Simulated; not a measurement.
Two free-standing sheets computed with a PAW code: CrTe₂ (2H monolayer, relaxed with r2SCAN, a = 3.486 Å); PtS₂ (1T monolayer, relaxed with r2SCAN, a = 3.538 Å). Levels count from the vacuum; they are Kohn-Sham or hybrid levels of free sheets, without interface dipoles, strain from stacking or quasiparticle shifts. The cells were built from prototypes, so some may not be known phases; no magnetic order is allowed.

| level | CrTe₂ valence top (eV) | CrTe₂ conduction bottom (eV) | PtS₂ valence top (eV) | PtS₂ conduction bottom (eV) |
| --- | --- | --- | --- | --- |
| PBE | -4.87 | -4.35 | -6.36 | -4.53 |
| r2SCAN | -4.98 | -4.42 | -6.66 | -4.61 |
| HSE06 | -5.18 | -4.26 | -7.05 | -4.38 |
| HSE06+SOC | -4.96 | -4.29 | -7.01 | -4.34 |
| PBE0 | -5.52 | -3.93 | -7.41 | -4.07 |

Problem. Work out the band offsets of the pair with HSE06+SOC.

Solution. Valence offset: -4.96 − (-7.01) = 2.05 eV, with CrTe₂ on top. Conduction offset: |-4.29 − (-4.34)| = 0.05 eV, with PtS₂ lower.

Problem. Which type of alignment is that, and where do carriers collect?

Solution. Type II: holes collect in CrTe₂ and electrons in PtS₂, across an interlayer gap of -4.34 − (-4.96) = 0.62 eV. One offset is under 0.1 eV, so the type isn't safe. All levels in the table give this type.

Problem. What is the lattice mismatch?

Solution. (3.538 − 3.486)/3.486 = +1.5 %, small enough for a commensurate stack with little strain.

Problem. Do the edges of PtS₂ straddle the water redox levels at pH 0, −4.44 and −5.67 eV?

Solution. The conduction bottom, -4.34 eV, lies 0.10 eV above H⁺/H₂, and the valence top, -7.01 eV, 1.34 eV below O₂/H₂O: too close to call, since an edge lies within 0.15 eV of a redox level.

Only the levels marked +SOC include spin-orbit coupling.

Where an edge lies off the special points, it is a point of the mesh or the k point where a search put PBE's edge or least direct gap, reused for the other functionals, whose own edges may lie a little apart; PBE's own value is read along its path and can be a few hundredths of an eV high.

The meshes of the hybrids are coarse, so their gaps aren't converged to the digits shown.

For some runs the program warns that the potential is rough where the density is thin, which bears on empty states near the vacuum.

Cost: 9 of the runs behind this (inputs of 3 atoms) needed 4.8 s to 2.2 min of wall time each (median 27 s), on 2 threads of AMD EPYC 7R13 (Zen 3), where recorded, plus one NVIDIA H100 GPU for 5 of the runs. Of these: PBE band structure (2 runs), 4.8 to 10 s each on 2 threads; r2SCAN single point (2 runs), 9.5 to 18 s each on 2 threads; r2SCAN relaxation, 27 s on one NVIDIA H100 GPU, with 2 threads; PBE relaxation, 35 s on one NVIDIA H100 GPU, with 2 threads; PBE0 single point, 41 s on one NVIDIA H100 GPU, with 2 threads; HSE06 single point, 47 s on one NVIDIA H100 GPU, with 2 threads. This isn't a like-for-like benchmark. Some hosts were shared, so the times are rough. The program was a development build.
